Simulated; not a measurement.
Theory: DFT PBE, scalar-relativistic, plane waves, PAW. Cutoff 420 eV, Γ-centred meshes of about 0.25 Å⁻¹ or finer for metals and 0.3 Å⁻¹ for insulators (2π included), Gaussian smearing. These runs have no spin polarisation.

Temperature and zero-point effects are left out.

Two relaxed structures of Hf3TiN3:

A. Space group P4/mmm (No. 123), tetragonal, a = 4.454 Å, c = 4.534 Å. Hf on a site of symmetry 4/mmm is surrounded by 6 N at 2.23–2.27 Å, 4 Ti at 3.15 Å and 8 Hf at 3.18 Å; Hf on a site of symmetry mmm has 4 N at 2.23–2.27 Å, 8 Hf at 3.15–3.18 Å and 4 Ti at 3.18 Å; around Ti lie 4 N at 2.23 Å and 12 Hf at 3.15–3.18 Å; N on a site of symmetry mmm has 2 Ti at 2.23 Å and 4 Hf at 2.23–2.27 Å; N on a site of symmetry 4/mmm has 6 Hf at 2.23–2.27 Å.

B. Space group P4/mmm (No. 123), tetragonal, a = 3.205 Å, c = 8.660 Å. Hf on a site of symmetry 4/mmm has 6 N at 2.21–2.27 Å and 12 Hf at 3.20–3.27 Å; Hf on a site of symmetry 4mm has 5 N at 2.27–2.36 Å, 4 Ti at 3.00 Å and 8 Hf at 3.20–3.27 Å; Ti is surrounded by 2 N at 2.12 Å and 8 Hf at 3.00 Å; N on a site of symmetry 4/mmm has 6 Hf at 2.27–2.36 Å; N on a site of symmetry 4mm is surrounded by 1 Ti at 2.12 Å and 5 Hf at 2.21–2.27 Å.

**Question.** Which form is favoured at zero pressure, and by what margin per atom?

**Answer.** B is lower, by 80 meV/atom. A has space group P4/mmm (No. 123), 12.9 Å³/atom and no gap on its mesh; B has space group P4/mmm (No. 123), 12.7 Å³/atom and no gap. Counting N atoms around Hf and Ti (those within 1.25 times the shortest such distance or 1.15 times the sum of covalent radii; a slash parts the counts of unlike sites), A has Hf 4/6, Ti 4 and B has Hf 5/6, Ti 2. Both come from trial cells of a structure search.

Spin–orbit coupling, which can matter for Hf, is left out. Trial moments fell under 0.15 μB along the way in P4/mmm; another start might hold them. With atoms moved at random, B came back. A had no clear such test and can be a saddle point.

Wall times, where recorded: PBE cell relaxation (4 runs, 7 atoms), 2.1 to 3.5 min each on one thread; PBE phonon run, 17 min on 3 threads. They ran on Arm Neoverse V2. Launch command of the longest: `dft run input.yaml --threads 3 --pin off --max-ram 7680MiB --backend cpu --events-out ev --progress --plain --runs-dir out`. This isn't a like-for-like benchmark. The hosts were shared, and the program was a development build.
